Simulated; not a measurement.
A trial cell of Sc2AlN3, before relaxation:

```cif
data_structure
_symmetry_space_group_name_H-M 'P6_3mc'
_symmetry_Int_Tables_number 186
_cell_length_a 3.4232
_cell_length_b 3.4232
_cell_length_c 16.4326
_cell_angle_alpha 90.000
_cell_angle_beta 90.000
_cell_angle_gamma 120.000
_cell_volume 166.76
loop_
_atom_site_label
_atom_site_type_symbol
_atom_site_symmetry_multiplicity
_atom_site_Wyckoff_symbol
_atom_site_fract_x
_atom_site_fract_y
_atom_site_fract_z
_atom_site_occupancy
Sc1 Sc 2 b 0.33333 0.66667 0.33333 1
Sc2 Sc 2 b 0.33333 0.66667 0.66667 1
Al1 Al 2 b 0.33333 0.66667 0.00000 1
N1 N 2 b 0.33333 0.66667 0.12833 1
N2 N 2 b 0.33333 0.66667 0.46167 1
N3 N 2 b 0.33333 0.66667 0.79500 1
```

The calculation used an electronic-structure code, DFT PBE, scalar-relativistic, plane waves, PAW. Cutoff 420 eV, Gaussian smearing, Γ-centred meshes. Cell and atoms relax first on a coarse mesh and then on a converged one. In between, the cell is made exact in the group found at 0.06 Å. The steps can't lower the symmetry of their start. No spin polarisation.

A guess keeps its type if space group and coordination stay and the shape of the cell changes little (axis ratios within about 15 %, angles within 6°); the volume may change.

Problem. Does it keep its structure type, or change into something else?

Solution. It keeps its type. The symmetry stays P6_3mc (No. 186). The volume per atom shrinks by 5.8 %, from 13.9 to 13.1 Å³. The shortest distance goes from 2.07 Å (Al–N and Sc–N) to 1.89 Å (Al–N). The ratio c/a of the conventional cell changes by a factor of 0.93. Counting neighbours within 15 % of an atom's shortest distance, the start has Al 4, N 4, Sc 4 and the end Al 4, N 4, Sc 4.

The last run used a 12×12×2 mesh (in the run's order of axes) for its 12-atom cell and Gaussian smearing of 0.02 eV. Symmetry constrained the relaxation, so the result can be a saddle point. Another cell of Sc2AlN3 relaxed alike, in P-3m1, lies 104 meV/atom lower, so this cell isn't the stable form at this level.

Wall times, where recorded: PBE single point (12 atoms), 2.6 s; PBE cell relaxation (3 runs, 6 to 12 atoms), 15 to 54 s each. They ran on one thread of AMD EPYC 9R45 (Zen 5). Launch command: `dft run input.yaml --threads 1 --pin off --max-ram 2560MiB --backend cpu --events-out ev --progress --plain --runs-dir out`. This isn't a like-for-like benchmark. The hosts were shared with other jobs. The program was a development build.
